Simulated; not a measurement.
The elements of this relaxed trial crystal are hidden behind letters.

```
lattice vectors (Å)
   5.7594    0.0000    0.0000
  -2.8797    4.9878    0.0000
   0.0000    0.0000    4.9048
fractional positions
X 0.3333 0.6667 0.5000
X 0.6667 0.3333 0.5000
Z 0.0000 0.0000 0.5000
Q 0.3333 0.6667 0.0000
Q 0.6667 0.3333 0.0000
Q 0.0000 0.0000 0.0000
```

These are results of DFT PBE, scalar-relativistic, plane waves, PAW, not measurements. The final run on the 6-atom cell used 420 eV, a Γ-centred 12×12×8 mesh, 0.10 eV smearing and no spin polarisation.

* Space group: P6/mmm (No. 191)
* Conventional cell: a = 5.759 Å, c = 4.905 Å
* Volume per atom: 23.48 Å³
* Density: 6.74 g/cm³
* Energy over the elements: +0.03 eV/atom
* Gap on the 12×12×8 mesh of the 6-atom cell: 0 eV (a metal)

Energies are uncorrected and count from the elements' standard states at the same level.

Question: X is a d-block element of period 6, Z is a p-block element of period 5 and Q is a p-block element of period 3. Which elements are they?

Answer: X = Hf, Z = Sn, Q = S, so the formula is Hf2SnS3. Density times volume gives a mean mass of 6.74 × 23.48/1.6605 = 95.3 u per atom, and this set has 95.3 u. Hf has 2 S at 2.45 Å, 3 Sn at 3.33 Å and 3 Hf at 3.33 Å; Sn has 2 S at 2.45 Å and 6 Hf at 3.33 Å; S on a site of symmetry -6m2 has 2 Hf at 2.45 Å; 1 more site not described. Other sets within the hints have nearly the same mass, so mass alone doesn't settle it; this one was computed.

Spin–orbit coupling, which can matter for Hf, is left out. Symmetry constrained the relaxation, so the result can be a saddle point. Another cell of Hf2SnS3 relaxed alike, in P6/mmm, lies 0.91 eV/atom lower, so this cell isn't the stable form at this level.

Wall times with 6 atoms in the input, where recorded: PBE single point, 13 s; PBE cell relaxation (3 runs), 79 s to 3.4 min each. They ran on one thread of Arm Neoverse V1. Launch command: `dft run input.yaml --threads 1 --pin off --max-ram 2560MiB --backend cpu --events-out ev --progress --plain --runs-dir out`. This isn't a like-for-like benchmark. The hosts were shared, so the times are rough. The program was a development build.
